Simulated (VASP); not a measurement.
CuF2, 6 atoms in the cell. The typed cell holds 6 atoms: a = 3.499 Å, b = 4.422 Å, c = 4.690 Å, α = 86.57°, β = 79.82°, γ = 92.95°. The cell was built by a generator and needn't be a form met in nature.

```yaml
Program: VASP 6.6.1
Task: single point
Functional: PBE
Potentials_or_basis: VASP PAW PBE potentials, release 64 (Cu, F)
Cutoff: 520 eV
k_mesh: 5 × 4 × 4
Occupations: methfessel-paxton, width 0.131 eV
Spin: collinear spin, typed start
Starting_moments: "[1.0, 1.0, 0.0, 0.0, 0.0, 0.0] μB"
Hubbard_terms: Cu d U = 2.15 eV
Dipole_correction: no
Further_INCAR_settings: ALGO = Normal; EDIFF = 1e-06; NBANDS = 38
```

Potentials or basis: VASP PAW PBE potentials, release 64 (Cu, F).

Launch:

```console
$ cat potpaw_PBE.64/Cu/POTCAR potpaw_PBE.64/F/POTCAR > POTCAR
$ mpirun -np 1 vasp_std > vasp.out
```

Hardware: 1 thread of Intel(R) Xeon(R) Platinum 8259CL CPU @ 2.50GHz (Skylake/Cascade Lake), with other jobs on the host.

Problem. How long does it take, and how much memory?

Solution. It took 3.7 min on 1 thread of Intel(R) Xeon(R) Platinum 8259CL CPU @ 2.50GHz (Skylake/Cascade Lake), on a shared host, peak memory 0.31 GiB. Counts: scf iterations 17, k points 42.
